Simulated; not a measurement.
Level of theory: DFT PBE, scalar-relativistic, plane waves, PAW. All cells share a 420 eV cutoff and Γ-centred k meshes spaced about 0.3 Å⁻¹ or finer (0.25 for metals, 2π included). No spin polarisation.

This relaxed La₂Nb₃ cell comes from a structure search over trial cells.

```
La Nb
1.0
     7.47723    0.00000    0.00000
    -3.73862    6.47547    0.00000
     0.00000    0.00000    5.47403
La Nb
4 6
Direct
  0.50000 0.00000 0.00000
  0.00000 0.50000 0.00000
  0.50000 0.50000 0.00000
  0.00000 0.00000 0.00000
  0.21013 0.78987 0.53938
  0.21013 0.42026 0.53938
  0.57974 0.78987 0.53938
  0.78987 0.21013 0.46062
  0.42026 0.21013 0.46062
  0.78987 0.57974 0.46062
```

Wave vectors count in units of this cell's reciprocal vectors.

Task: Is this structure dynamically stable, and if not, what does it turn into?

Result: No. The phonons at Γ go imaginary, to 63i cm⁻¹ at q = (0.00, 0.00, 0.00). (Phonon run: 6×6×6 k mesh, Gaussian smearing of 0.10 eV.) With atoms moved at random and symmetry off, it falls by 64 meV/atom into Pm (No. 6). Conventional cell: a = 7.257 Å, b = 5.509 Å, c = 7.406 Å, β = 118.5°. La on its first site is surrounded by 2 Nb at 3.11 Å, 4 Nb at 3.32–3.41 Å, 6 La at 3.62–3.88 Å and 2 Nb at 3.68 Å; La on its second site is surrounded by 4 Nb at 3.08–3.21 Å, 1 La at 3.45 Å, 2 Nb at 3.50 Å, 5 La at 3.68–3.81 Å and 2 Nb at 3.82 Å; La on its third site has 4 Nb at 3.11–3.25 Å, 6 La at 3.45–3.88 Å and 4 Nb at 3.52–3.63 Å; Nb on its first site has 2 Nb at 2.60–2.62 Å, 2 Nb at 2.88–2.97 Å, 2 La at 3.11 Å, 1 Nb at 3.24 Å and 4 La at 3.69–3.82 Å; 6 more sites not described.

```
La Nb
1.0
     7.25743    0.00000    0.00000
     0.00000    5.50949    0.00000
    -3.53215    0.00000    6.50989
La Nb
4 6
Cartesian
  0.1009 0.0000 6.2446
  2.0558 0.0000 3.1320
  5.5015 0.0000 3.1366
  0.0213 0.0000 0.0075
  1.4281 2.7547 5.7004
  0.4249 2.7547 2.9002
  -1.3048 2.7547 4.7991
  2.2553 2.7547 0.9743
  4.9008 2.7547 1.8148
  3.2424 2.7547 3.8398
```

Phonons of metals hang on the k mesh and the smearing.

Wall time of the runs, where recorded: PBE cell relaxation (2 runs, 10 atoms), 3.9 to 10 min each on 1 to 4 threads; PBE phonon run, 42 min on 3 threads. They ran on Arm Neoverse V1. Launch command of the longest: `dft run input.yaml --threads 3 --pin off --max-ram 7680MiB --backend cpu --events-out ev --progress --plain --runs-dir out`. Each time covers all that its run computed. The hosts were shared with other jobs. The program was a development build.
